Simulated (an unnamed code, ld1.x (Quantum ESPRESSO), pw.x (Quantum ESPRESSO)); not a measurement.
What a changed setting does to a pw.x run (diamond Nb)

Potential: PAW, ld1.x (Quantum ESPRESSO) 7.5, PBE; core [Ar] 3d10, reference 4s2 4p6 4d3.5 5s0 5p0; waves: 4s (bound): rcut 1.55, rcutus 1.70 bohr; 5s (bound, empty): rcut 1.55, rcutus 1.70 bohr; 4p (bound): rcut 1.70, rcutus 1.85 bohr; 5p (bound, empty): rcut 1.70, rcutus 1.85 bohr; 4d (bound): rcut 1.65, rcutus 1.80 bohr; 4d channel at 2.05 Ry: rcut 1.65, rcutus 1.80 bohr; local part: all-electron potential smoothed inside 1.35 bohr (lloc = -1); core correction: Bessel-smoothed model core, default radius (core density twice the valence density); augmentation: PSQ, inside the norm-conserving radii.

The reference run (k-mesh 8³, cutoffs 60/480 Ry, Fermi–Dirac 0.01 Ry, mixing_beta 0.4, conv_thr 1e-9, no spin) gives 0.30 GPa at 25.940 Å³/atom, where all-electron LAPW gives 0.06 GPa. This run, with its own iteration cap, changes tot_charge to 3, a wrong or extreme entry chosen on purpose.

```
&control
  calculation='scf', prefix='x', pseudo_dir='./', outdir='./tmp', tstress=.true., disk_io='none'
/
&system
  ibrav=0, nat=2, ntyp=1, ecutwfc=60, ecutrho=480, nbnd=22,
  occupations='smearing', smearing='fd', degauss=0.01, tot_charge=3
/
&electrons
  conv_thr=1e-09, mixing_beta=0.4, electron_maxstep=70
/
ATOMIC_SPECIES
Nb 1.0 Nb.UPF
CELL_PARAMETERS angstrom
  0.00000000 2.96021547 2.96021547
  2.96021547 0.00000000 2.96021547
  2.96021547 2.96021547 0.00000000
ATOMIC_POSITIONS crystal
Nb 0.0000 0.0000 0.0000
Nb 0.2500 0.2500 0.2500
K_POINTS automatic
8 8 8 0 0 0
```

```bash
pw.x < Nb.scf.in > Nb.scf.out
```

Q: How does the run end?

A: It converges in 9 iterations; the free energy moves by -16.18 eV/atom and the pressure by -136.48 GPa. The cell is charged against a uniform background, so energy and pressure depend on the zero of the potential and are not those of the crystal.

```
Message from routine setup:
     using ibrav=0 with symmetry is DISCOURAGED, use correct ibrav instead
     lattice parameter (alat)  =       7.9111  a.u.
     unit-cell volume          =     350.1036 (a.u.)^3
     number of electrons       =        23.00
     number of Kohn-Sham states=           22
     kinetic-energy cutoff     =      60.0000  Ry
     charge density cutoff     =     480.0000  Ry
     scf convergence threshold =      1.0E-09
     Exchange-correlation= SLA  PW   PBX  PBC
     number of k points=    29  Fermi-Dirac smearing, width (Ry)=  0.0100
     iteration #  1     ecut=    60.00 Ry     beta= 0.40
     total energy              =    -670.51566571 Ry
     estimated scf accuracy    <       0.29794515 Ry
     iteration #  2     ecut=    60.00 Ry     beta= 0.40
     total energy              =    -670.54311087 Ry
     estimated scf accuracy    <       0.02322617 Ry
     iteration #  3     ecut=    60.00 Ry     beta= 0.40
     total energy              =    -670.55050832 Ry
     estimated scf accuracy    <       0.00303726 Ry
     [... 3 iterations left out ...]
     iteration #  7     ecut=    60.00 Ry     beta= 0.40
     total energy              =    -670.55116977 Ry
     estimated scf accuracy    <       0.00000003 Ry
     iteration #  8     ecut=    60.00 Ry     beta= 0.40
     total energy              =    -670.55116979 Ry
     estimated scf accuracy    <          1.2E-09 Ry
     iteration #  9     ecut=    60.00 Ry     beta= 0.40
     the Fermi energy is    10.4022 ev
!    total energy              =    -670.55116978 Ry
     estimated scf accuracy    <          4.1E-10 Ry
     smearing contrib. (-TS)   =      -0.02552635 Ry
     The total energy is F=E-TS. E is the sum of the following terms:
     one-electron contribution =     -84.93686485 Ry
     hartree contribution      =      50.34624781 Ry
     xc contribution           =    -140.83262585 Ry
     ewald contribution        =    -162.74033567 Ry
     one-center paw contrib.   =    -332.36206487 Ry
     convergence has been achieved in   9 iterations
          total   stress  (Ry/bohr**3)                   (kbar)     P=    -1361.89
     Message from routine punch:
     Nothing written, as per user request (disk_io='none')
```

The run took about 40 s on one core of a shared host (Neoverse-V1, 32 threads, 247 GiB, load 22).
